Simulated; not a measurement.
Steps from a short run of molecular dynamics on a 2×2×2 supercell (16 atoms) of SnS (rocksalt), relaxed with r2SCAN; forces from PBE in a plane-wave code, 2×2×2 mesh, Fermi-Dirac smearing of 0.069 eV, a Langevin thermostat at fixed volume, set at 800 K. Computed, non-magnetic; the trajectory is short and the cell small, so nothing here is a converged average. The structure comes from a prototype and may be hypothetical.

Cell vectors in Å:
```
0.0000 5.8071 5.8071
5.8071 0.0000 5.8071
5.8071 5.8071 0.0000
```

Task: At 6 fs the positions in Å are
```
Sn   0.014   0.010  -0.011
S    2.908   2.920   2.936
Sn   2.887   2.880   0.001
S    5.753   5.761   2.935
Sn   2.894  -0.008   2.915
S    5.816   2.907   5.828
Sn   5.815   2.919   2.913
S    8.689   5.805   5.803
Sn   0.016   2.910   2.902
S    2.915   5.800   5.783
Sn   2.942   5.798   2.893
S    5.784   8.740   5.829
Sn   2.873   2.915   5.799
S    5.803   5.810   8.700
Sn   5.809   5.814   5.795
S    8.699   8.705   8.693
```
What are the forces, and how far does the free energy (smearing included) lie above that of step 0, with the atoms on their sites?

Result: 1.5 meV an atom; forces in eV/Å:
```
Sn  -0.052  -0.029  -0.058
S   -0.061  -0.054  -0.100
Sn   0.041   0.086  -0.031
S    0.161   0.125  -0.093
Sn   0.117  -0.025  -0.002
S   -0.071   0.042  -0.012
Sn   0.003  -0.077  -0.022
S    0.068  -0.030  -0.048
Sn  -0.047   0.080   0.003
S   -0.093  -0.003   0.075
Sn  -0.124   0.017  -0.012
S    0.049  -0.044  -0.040
Sn   0.061  -0.035   0.030
S   -0.109  -0.112   0.110
Sn   0.020  -0.018   0.077
S    0.035   0.077   0.124
```

Task: At 9 fs the positions in Å are
```
Sn   0.025   0.014  -0.021
S    2.910   2.930   2.946
Sn   2.879   2.869   0.001
S    5.730   5.736   2.949
Sn   2.886  -0.009   2.923
S    5.817   2.905   5.835
Sn   5.819   2.925   2.917
S    8.685   5.800   5.797
Sn   0.022   2.912   2.899
S    2.924   5.798   5.777
Sn   2.958   5.794   2.888
S    5.778   8.754   5.841
Sn   2.859   2.922   5.795
S    5.797   5.813   8.701
Sn   5.812   5.817   5.787
S    8.694   8.706   8.684
```
What are the forces, and how far does the free energy (smearing included) lie above that of step 0, with the atoms on their sites?

Result: 3.1 meV an atom; forces in eV/Å:
```
Sn  -0.080  -0.039  -0.080
S   -0.085  -0.079  -0.132
Sn   0.062   0.127  -0.045
S    0.238   0.202  -0.122
Sn   0.175  -0.040  -0.012
S   -0.087   0.074  -0.005
Sn   0.000  -0.119  -0.032
S    0.085  -0.031  -0.049
Sn  -0.068   0.121   0.001
S   -0.131  -0.016   0.085
Sn  -0.191   0.024  -0.017
S    0.059  -0.073  -0.071
Sn   0.090  -0.049   0.045
S   -0.142  -0.178   0.141
Sn   0.022  -0.030   0.117
S    0.051   0.104   0.176
```

Task: At 12 fs the positions in Å are
```
Sn   0.035   0.015  -0.031
S    2.911   2.940   2.949
Sn   2.873   2.856   0.002
S    5.714   5.710   2.965
Sn   2.879  -0.007   2.930
S    5.819   2.899   5.836
Sn   5.824   2.930   2.918
S    8.687   5.792   5.789
Sn   0.028   2.914   2.894
S    2.931   5.797   5.771
Sn   2.971   5.792   2.883
S    5.775   8.769   5.856
Sn   2.845   2.926   5.790
S    5.791   5.817   8.702
Sn   5.815   5.822   5.775
S    8.691   8.711   8.670
```
What are the forces, and how far does the free energy (smearing included) lie above that of step 0, with the atoms on their sites?

Result: 5.1 meV an atom; forces in eV/Å:
```
Sn  -0.110  -0.039  -0.103
S   -0.105  -0.095  -0.156
Sn   0.073   0.172  -0.060
S    0.299   0.286  -0.161
Sn   0.229  -0.060  -0.024
S   -0.093   0.120   0.022
Sn  -0.002  -0.164  -0.035
S    0.080  -0.023  -0.040
Sn  -0.089   0.161  -0.009
S   -0.149  -0.034   0.085
Sn  -0.255   0.032  -0.025
S    0.066  -0.116  -0.116
Sn   0.124  -0.060   0.061
S   -0.156  -0.247   0.169
Sn   0.024  -0.051   0.168
S    0.063   0.118   0.225
```

Task: At 15 fs the positions in Å are
```
Sn   0.046   0.015  -0.042
S    2.912   2.947   2.948
Sn   2.867   2.844   0.002
S    5.697   5.691   2.983
Sn   2.870  -0.006   2.937
S    5.827   2.892   5.835
Sn   5.829   2.933   2.917
S    8.690   5.782   5.783
Sn   0.035   2.916   2.889
S    2.935   5.791   5.769
Sn   2.984   5.789   2.879
S    5.774   8.783   5.873
Sn   2.829   2.931   5.785
S    5.784   5.823   8.703
Sn   5.818   5.829   5.762
S    8.689   8.717   8.658
```
What are the forces, and how far does the free energy (smearing included) lie above that of step 0, with the atoms on their sites?

Result: 7.6 meV an atom; forces in eV/Å:
```
Sn  -0.141  -0.030  -0.123
S   -0.125  -0.099  -0.167
Sn   0.078   0.216  -0.072
S    0.368   0.354  -0.209
Sn   0.279  -0.078  -0.035
S   -0.107   0.164   0.062
Sn  -0.005  -0.206  -0.031
S    0.068  -0.014  -0.029
Sn  -0.110   0.197  -0.027
S   -0.158  -0.044   0.080
Sn  -0.325   0.038  -0.039
S    0.080  -0.159  -0.171
Sn   0.160  -0.073   0.075
S   -0.163  -0.308   0.198
Sn   0.030  -0.077   0.226
S    0.073   0.120   0.262
```

Task: At 18 fs the positions in Å are
```
Sn   0.055   0.013  -0.054
S    2.916   2.949   2.947
Sn   2.864   2.835   0.002
S    5.683   5.679   2.998
Sn   2.863  -0.007   2.946
S    5.836   2.884   5.832
Sn   5.835   2.936   2.917
S    8.694   5.769   5.781
Sn   0.042   2.918   2.885
S    2.937   5.780   5.767
Sn   2.997   5.786   2.876
S    5.774   8.796   5.892
Sn   2.814   2.936   5.785
S    5.780   5.829   8.706
Sn   5.820   5.834   5.752
S    8.688   8.725   8.643
```
What are the forces, and how far does the free energy (smearing included) lie above that of step 0, with the atoms on their sites?

Result: 10.3 meV an atom; forces in eV/Å:
```
Sn  -0.168  -0.014  -0.134
S   -0.148  -0.087  -0.182
Sn   0.076   0.252  -0.072
S    0.441   0.396  -0.248
Sn   0.322  -0.086  -0.049
S   -0.119   0.208   0.109
Sn  -0.012  -0.242  -0.021
S    0.051  -0.012  -0.023
Sn  -0.122   0.226  -0.052
S   -0.160  -0.040   0.080
Sn  -0.400   0.039  -0.052
S    0.092  -0.201  -0.229
Sn   0.195  -0.088   0.078
S   -0.171  -0.359   0.213
Sn   0.038  -0.102   0.281
S    0.083   0.110   0.303
```

Task: At 21 fs the positions in Å are
```
Sn   0.066   0.010  -0.065
S    2.919   2.949   2.945
Sn   2.860   2.826   0.002
S    5.673   5.668   3.010
Sn   2.853  -0.008   2.953
S    5.843   2.869   5.830
Sn   5.837   2.940   2.917
S    8.694   5.759   5.778
Sn   0.052   2.919   2.883
S    2.942   5.761   5.766
Sn   3.010   5.783   2.874
S    5.769   8.808   5.911
Sn   2.799   2.942   5.787
S    5.774   5.834   8.712
Sn   5.822   5.838   5.742
S    8.687   8.735   8.627
```
What are the forces, and how far does the free energy (smearing included) lie above that of step 0, with the atoms on their sites?

Result: 13.5 meV an atom; forces in eV/Å:
```
Sn  -0.197   0.003  -0.146
S   -0.167  -0.067  -0.201
Sn   0.077   0.282  -0.069
S    0.501   0.429  -0.278
Sn   0.371  -0.092  -0.061
S   -0.129   0.267   0.155
Sn  -0.010  -0.286  -0.010
S    0.043  -0.031  -0.014
Sn  -0.140   0.256  -0.077
S   -0.172  -0.008   0.076
Sn  -0.480   0.041  -0.064
S    0.112  -0.253  -0.287
Sn   0.227  -0.107   0.077
S   -0.168  -0.405   0.211
Sn   0.044  -0.120   0.341
S    0.088   0.090   0.348
```

The PBE dynamics run behind this (16 atoms in its input) took 2.2 min on 4 threads of Intel Xeon at 2.5 GHz (Skylake/Cascade Lake), with a peak memory of 1.4 GiB. Launch command: `dft run input.yaml --threads 4 --pin off --max-ram 3686MiB --backend cpu --events-out ev --progress --plain --runs-dir out`. The host was shared with other jobs. The program was a development build.
